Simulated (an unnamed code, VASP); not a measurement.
MnS2: VASP beside the unnamed code

```
Mn S
1.0
     0.00000    2.85215    2.85215
     2.85215    0.00000    2.85215
     2.85215    2.85215    0.00000
Mn S
1 2
Direct
  0.00000 0.00000 0.00000
  0.25000 0.25000 0.25000
  0.75000 0.75000 0.75000
```

Measurements of this composition are mostly on another form, of space group No. 205.

Alike in both runs: task band structure; functional RPBE; k mesh 6 × 6 × 6; occupations fermi-dirac, width 0.05 eV; collinear spin, ferromagnetic start.

|  | VASP | unnamed code |
| --- | --- | --- |
| version | VASP 6.6.1 | unnamed code |
| potentials or method | VASP PAW PBE potentials, release 64 (Mn_pv, S) | unnamed-code PAW |
| plane-wave cutoff (eV) | 520 | 420 |
| valence electrons in the cell | 25 | 27 |

The unnamed code gave:

```
gap on the k mesh at the Fermi level (eV)                     : none
pressure (GPa)                                                : 7.2
net moment per atom (μB)                                      : 0.75
size of the moment on the site where the two differ most (μB) : 2.54
```

**Question.** What did VASP give for the same quantities?

**Answer.** gap on the k mesh at the Fermi level (eV): none; pressure (GPa): 7.1; net moment per atom (μB): 0.75; size of the moment on the site where the two differ most (μB): 2.62.

Site moments also hang on the region over which each program counts them. A gap of «none» marks a metal or a gap that the smearing closes. The two sets of potentials don't hold the same shells in valence.

Caveats: a cell with one magnetic atom can't hold antiferromagnetic order, which such compounds often take; semilocal functionals often make such compounds metallic where correlation or magnetic order opens a gap, which also shifts bond lengths; the PAW data sets were made with another functional, which shifts forces and pressure a little (VASP); the PAW data sets come from PBE, with cores solved anew for the run's functional, which leaves a small shift of forces and pressure (unnamed code).

Run times:

|  | VASP | unnamed code |
| --- | --- | --- |
| wall time | not given | 5.8 s |
| run on | 1 core | 2 threads |
| processor | Intel Xeon Platinum 8259CL (Skylake/Cascade Lake) | Arm Neoverse V2 |
| launch command | `mpirun -np 1 vasp_std > vasp.out` | `dft run input.yaml --threads 2 --pin off --max-ram 5632MiB --backend cpu --events-out ev --progress --plain --runs-dir out` |

Each run was timed once on a shared host, so it is rough. A run may also have computed things that aren't shown. The unnamed code was a development build.
